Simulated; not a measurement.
Structure search for Sn2HgBN3

Computed with DFT PBE, scalar-relativistic, plane waves, PAW. All cells share a 420 eV cutoff and Γ-centred k meshes spaced at most about 0.3 Å⁻¹ (about 0.25 or finer for metals, 2π included). No spin polarisation.

The zero of energy is the elements' standard structures at the same level (N₂ as a molecule); no fitted shifts are applied. The references include grey tin and crystalline Hg.

These are static total energies at zero pressure. Larger cells and other orderings weren't all tried, so the list isn't exhaustive. Weakly bound directions are ill-defined at this level, which has no dispersion term (P31m, P-62m), and this can change margins and order among such cells. Spin–orbit coupling, which can matter for Hg, is left out. Kohn–Sham gaps at this level usually fall short of measured ones. The missing spin–orbit coupling can work the other way here.

Invented guesses were relaxed alike, and ends that match in structure were merged. ΔE counts from the first row. Coordination counts N atoms around B, Hg and Sn (those within 1.25 times the shortest such distance or 1.15 times the sum of covalent radii; a plus sign parts nearer from farther groups; the shortest distance is added where it is long for a bond).

```
#                                        reached from  type and space group  atoms  Å³/atom                  coordination  ΔE (meV/atom)  gap on mesh (eV)
1  a relaxed cell, shaken at random and relaxed again            C2 (No. 5)      7     24.4  Sn 3, Hg 6+6 from 4.1 Å, B 3              0              1.22
2                                         random cell        P31m (No. 157)      7     28.5  Sn 3, Hg 3+3 from 4.0 Å, B 3            291              0.00
3                               K2PdBrCl3 type (Amm2)         Amm2 (No. 38)      7     14.6             Sn 2+2, Hg 2, B 3            344              0.00
4                                         random cell       P-62m (No. 189)      7     31.8    Sn 3, Hg 6 from 4.2 Å, B 3            432              0.00
```

The lowest: Space group C2 (No. 5), monoclinic, a = 9.047 Å, b = 5.225 Å, c = 7.806 Å, β = 112.2°. Sn is surrounded by 3 N at 2.07 Å and 1 Hg at 2.78 Å; B is surrounded by 3 N at 1.46 Å; Hg is surrounded by 2 Sn at 2.78 Å; around N on a site of symmetry 2 lie 1 B at 1.46 Å and 2 Sn at 2.07 Å; N on a site of symmetry 1 is surrounded by 1 B at 1.46 Å and 2 Sn at 2.07 Å. Its energy over the elements is −0.086 eV/atom. It lies below the elements, which doesn't yet make it stable against other compounds or structures. An observed structure of this formula, if there is one, may be missing.

```cif
data_structure
_symmetry_space_group_name_H-M 'C2'
_symmetry_Int_Tables_number 5
_cell_length_a 9.0469
_cell_length_b 5.2250
_cell_length_c 7.8064
_cell_angle_alpha 90.000
_cell_angle_beta 112.159
_cell_angle_gamma 90.000
_cell_volume 341.76
loop_
_atom_site_label
_atom_site_type_symbol
_atom_site_symmetry_multiplicity
_atom_site_Wyckoff_symbol
_atom_site_fract_x
_atom_site_fract_y
_atom_site_fract_z
_atom_site_occupancy
Sn1 Sn 4 c 0.37110 0.07181 0.61568 1
B1 B 2 b 0.50000 0.57138 0.50000 1
Hg1 Hg 2 a 0.50000 0.07195 0.00000 1
N1 N 2 b 0.50000 0.85086 0.50000 1
N2 N 4 c 0.13997 0.93129 0.50077 1
```

The second: Space group P31m (No. 157), trigonal, a = 5.393 Å, c = 7.914 Å. Around Sn lie 3 N at 2.11 Å, 3 Sn at 3.11 Å, 3 B at 3.19 Å, 3 N at 3.52 Å, 3 N at 4.50 Å and 3 Hg at 4.67 Å; around B lie 3 N at 1.47 Å, 6 Sn at 3.19 Å, 1 Hg at 3.74 Å, 3 N at 3.93 Å and 1 Hg at 4.17 Å; around Hg lie 1 B at 3.74 Å, 3 N at 3.99 Å, 1 B at 4.17 Å, 3 N at 4.45 Å and 6 Sn at 4.67 Å (long contacts); around N lie 1 B at 1.47 Å, 2 Sn at 2.11 Å, 2 N at 2.54 Å, 4 N at 3.44 Å, 2 Sn at 3.52 Å, 1 B at 3.93 Å, 1 Hg at 3.99 Å and 1 Hg at 4.45 Å. The shortest distance is 1.46 Å (B–N) in the first and 1.47 Å (B–N) in the second. Cells relaxed within their symmetry can be saddle points. Some candidate types were left out of the draw beforehand, so a known form may be missing.
